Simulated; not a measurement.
**YP: a single-point run**

Aim: a sound single-point run of YP. The structure is shown as the input types it.

Computed with an electronic-structure code (density functional or hybrid calculation with the settings of its input, plane waves (as first typed), unless a step's input says otherwise).

### 1 The system as given

It takes space group Fm-3m (No. 225, cubic). Conventional cell: a = 5.684 Å, b = 5.684 Å, c = 5.684 Å, α = 90.00°, β = 90.00°, γ = 90.00°. Around Y (site symmetry m-3m) lie 6 P at 2.84 Å. Around P (site symmetry m-3m) lie 6 Y at 2.84 Å.

The cell carries a charge of +1 e.

Structure file:

```
Y P
1.0
     0.00000    2.84194    2.84194
     2.84194    0.00000    2.84194
     2.84194    2.84194    0.00000
Y P
1 1
Direct
  0.00000 0.00000 0.00000
  0.50000 0.50000 0.50000
```

### 2 The calculation

input.yaml reads:

```yaml
crystal:
  lattice:
    - [0.0, 2.8419402559, 2.8419402559]
    - [2.8419402559, 0.0, 2.8419402559]
    - [2.8419402559, 2.8419402559, 0.0]
  atoms:
    - { symbol: "Y", position: [0.0, 0.0, 0.0] }
    - { symbol: P, position: [0.5, 0.5, 0.5] }
kpoints:
  mp_grid: { grid: [6, 6, 6] }
hamiltonian:
  xc: pbe
scf:
  occupations: { method: fermi_dirac, width: 0.02 }
  n_extra_bands: 4
  max_iter: 52
output:
  forces: true
  stress: true
  eigenvalues: true
total_charge: 1
```

Command:

```
> dft run input.yaml --threads 4 --pin off --max-ram 3686MiB --backend cpu --events-out ev --progress --plain --runs-dir out
```

Q: Will this input give a usable result? If not, why, and what should change?

The run converged and reported no error. It gives a pressure of 18 GPa, which is large; part of it can come from an unrelaxed start.

In the input, total_charge is 1. The typed charge changes the electron count, so this is no longer the system that was meant.

The test: delete total_charge (the default then holds).

Cost: the run behind this (2 atoms in its input) needed 0.41 s (wall time) on 4 threads (processor not recorded). The program was a development build.
